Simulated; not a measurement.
This guess for BeS is about to be relaxed.

```cif
data_structure
_symmetry_space_group_name_H-M 'P1'
_symmetry_Int_Tables_number 1
_cell_length_a 3.3680
_cell_length_b 3.3680
_cell_length_c 3.4980
_cell_angle_alpha 96.342
_cell_angle_beta 96.342
_cell_angle_gamma 100.961
_cell_volume 38.36
loop_
_atom_site_label
_atom_site_type_symbol
_atom_site_symmetry_multiplicity
_atom_site_Wyckoff_symbol
_atom_site_fract_x
_atom_site_fract_y
_atom_site_fract_z
_atom_site_occupancy
Be1 Be 1 a 0.96049 0.03951 0.50000 1
Be2 Be 1 a 0.46338 0.63518 0.91569 1
S1 S 1 a 0.03951 0.96049 0.00000 1
S2 S 1 a 0.63518 0.46338 0.41569 1
```

The calculation used an electronic-structure code, DFT PBE, scalar-relativistic, plane waves, PAW. Cutoff 420 eV, Gaussian smearing, Γ-centred meshes. Cell and atoms relax first on a coarse mesh and then on a converged one. In between, the cell is made exact in the group found at 0.06 Å. The steps can't lower the symmetry of their start. No spin polarisation.

A guess keeps its type if space group and coordination stay and the shape of the cell changes little (axis ratios within about 15 %, angles within 6°); the volume may change.

Task: Will the relaxed cell still be of the starting type?

Result: It doesn't keep its type. The symmetry goes from P1 (No. 1) to F-43m (No. 216), and the primitive cell from 4 to 2 atoms. The end has the zinc blende type. The volume per atom grows by 51.1 %, from 9.6 to 14.5 Å³. The shortest distance goes from 1.80 Å (Be–S) to 2.11 Å (Be–S). Counting neighbours within 15 % of an atom's shortest distance, the start has Be 4, S 4 and the end Be 4, S 4. In detail, at the end Be is surrounded by 4 S at 2.11 Å; S has 4 Be at 2.11 Å.

```cif
data_structure
_symmetry_space_group_name_H-M 'F-43m'
_symmetry_Int_Tables_number 216
_cell_length_a 4.8760
_cell_length_b 4.8760
_cell_length_c 4.8760
_cell_angle_alpha 90.000
_cell_angle_beta 90.000
_cell_angle_gamma 90.000
_cell_volume 115.93
loop_
_atom_site_label
_atom_site_type_symbol
_atom_site_symmetry_multiplicity
_atom_site_Wyckoff_symbol
_atom_site_fract_x
_atom_site_fract_y
_atom_site_fract_z
_atom_site_occupancy
Be1 Be 4 c 0.25000 0.25000 0.25000 1
S1 S 4 b 0.50000 0.00000 0.00000 1
```

The last run used an 8×8×8 mesh for its 2-atom cell and Gaussian smearing of 0.02 eV. A later test with randomly moved atoms came back to the same energy, though modes that don't fit the test's cell weren't probed.

Wall times, where recorded: PBE single point (4 atoms), 8.6 s; PBE cell relaxation (2 runs, 2 to 4 atoms), 3.6 s to 4 min each. They ran on one thread of Arm Neoverse N1. Launch command: `dft run input.yaml --threads 1 --pin off --max-ram 2560MiB --backend cpu --events-out ev --progress --plain --runs-dir out`. The times give a sense of scale, and aren't a controlled comparison. The hosts were shared, so the times are rough. The program was a development build.
